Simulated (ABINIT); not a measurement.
**RbAgS2: single point with PBE**

The system is RbAgS2.

```
Rb Ag S
1.0
     4.37437    0.00000    0.00000
     0.00000    2.76845    3.68950
     0.00000   -2.76845    3.68950
Rb Ag S
1 1 2
Direct
  0.00000 0.99870 0.99870
  0.50000 0.61463 0.61463
  0.50000 0.15169 0.45998
  0.50000 0.45998 0.15169
```

The cell was built by a generator and needn't be a form met in nature.

```yaml
Program: ABINIT 10.8.3 (patched build)
Task: single point
Functional: PBE
Potentials_or_basis: unnamed-code PAW PBE default generated set, frozen core
Cutoff: 482 eV
k_mesh: 4 × 4 × 4
Occupations: fermi-dirac, width 0.05 eV
Spin: spin-orbit coupling, no magnetisation
Fine-grid_cutoff: 963.283 eV
```

```yaml
Pressure: 26.5 GPa
Largest_force: 14.815 eV/Å
Band_gap_on_the_k_mesh: none (metal or under the smearing width)
```

Forces in eV/Å, atoms in the order of the input:
```
Rb    0.000   0.000   0.099
Ag    0.000   0.000   1.298
S     0.000 -14.799  -0.698
S     0.000  14.799  -0.698
```

Stress tensor (GPa, compression positive):
```
 5.69  0.00  0.00
 0.00 53.31  0.00
 0.00  0.00 20.52
```

Levels at points of the mesh, in eV from the Fermi level:
```
           k point  band 38  band 39  band 40  band 41  band 42  band 43
(0.00, 0.00, 0.00)    -3.03    -1.22    -1.22     0.50     0.50     1.81
(0.50, 0.00, 0.00)    -3.34    -1.99    -1.99     1.04     1.04     1.65
(0.00, 0.50, 0.00)    -1.97    -1.48    -1.48     0.53     0.53     2.34
(0.50, 0.50, 0.00)    -2.36    -1.54    -1.54     1.02     1.02     1.88
(0.00, 0.50, 0.50)    -1.12    -0.18    -0.18     0.65     0.65     2.55
(0.50, 0.50, 0.50)    -1.21    -0.04    -0.04     0.00     0.00     2.39
```

It took 4.4 min on 1 thread of Intel(R) Xeon(R) 6975P-C (Granite Rapids) (shared host), peak memory 0.47 GiB.

Caveat: the atomic spheres overlap; so large a pressure means that the cell lies far from this level's equilibrium, or that cutoff or potentials fall short; forces of over 1 eV/Å show positions far from the minimum, so gaps and moduli don't describe the material at rest.
